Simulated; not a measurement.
Computed with an electronic-structure code, DFT PBE, scalar-relativistic, plane waves, PAW, and for the lanthanide a 4f-in-core norm-conserving potential. Settings: cutoff 690 eV, Γ-centred meshes spaced at most about 0.3 Å⁻¹, and about 0.25 Å⁻¹ or finer for metals (2π included), Gaussian smearing. No spin polarisation in the final relaxations.

Temperature and zero-point effects are left out.

Compare these two cells of HoZnO2, each relaxed at this level.

A.

```
Ho Zn O
1.0
     4.13409    0.00000    0.00000
    -2.06704    3.58022    0.00000
     0.00000    0.00000    7.55968
Ho Zn O
1 1 2
Cartesian
  0.0000 0.0000 3.7798
  0.0000 0.0000 0.0000
  0.0000 0.0000 1.7477
  0.0000 0.0000 5.8120
```

B.

```
Ho Zn O
1.0
     3.36015    0.00000    0.00000
     0.00000    3.36015    0.00000
     0.00000    0.00000    4.60345
Ho Zn O
1 1 2
Direct
  0.50000 0.50000 0.50000
  0.00000 0.00000 0.00000
  0.00000 0.00000 0.50000
  0.50000 0.50000 0.00000
```

Task: Which form is favoured at zero pressure, and by what margin per atom?

Result: B is lower, by 0.70 eV/atom. A has space group P6/mmm (No. 191), 28.0 Å³/atom and no gap on its mesh; B has Ho and Zn ordered on rock salt sites, space group P4/mmm (No. 123), 13.0 Å³/atom and no gap. Counting O atoms around Ho and Zn (those within 1.25 times the shortest such distance or 1.15 times the sum of covalent radii, 1.27 where that leaves under three; the shortest distance is added where it exceeds 1.18 times the sum of covalent radii), A has Ho 2, Zn 2 and B has Ho 6, Zn 6 from 2.3 Å. The denser one is the lower, and pressure would at first widen the difference. In A, Ho has 2 O at 2.03 Å; around Zn lie 2 O at 1.75 Å; around O lie 1 Zn at 1.75 Å and 1 Ho at 2.03 Å. In B, around Ho lie 6 O at 2.30–2.38 Å and 8 Zn at 3.31 Å; around Zn lie 6 O at 2.30–2.38 Å and 8 Ho at 3.31 Å; around O on its first site lie 2 Zn at 2.30 Å and 4 Ho at 2.38 Å; 1 more site not described. Both come from invented guesses. A third cell relaxed alike, in P-6m2, lies 83 meV/atom below the lower of the two.

In P6/mmm, P4/mmm an odd number of valence electrons (the lanthanide is held trivalent, its 4f shell in the core) allows no gap without spin; another valence of the lanthanide, a larger cell or a magnetic state could open one. Cells relaxed within their symmetry can be saddle points.

The lanthanide is trivalent by construction, without f bands, f moments or other valences.

Run times: 3 of the runs behind this (PBE cell relaxation; inputs of 4 atoms) needed 1.7 to 5.8 min of wall time each, on one thread of Arm Neoverse V1. Launch command: `dft run input.yaml --threads 1 --pin off --max-ram 2560MiB --backend cpu --events-out ev --progress --plain --runs-dir out`. The hosts were shared, so the times are rough. The program was a development build.
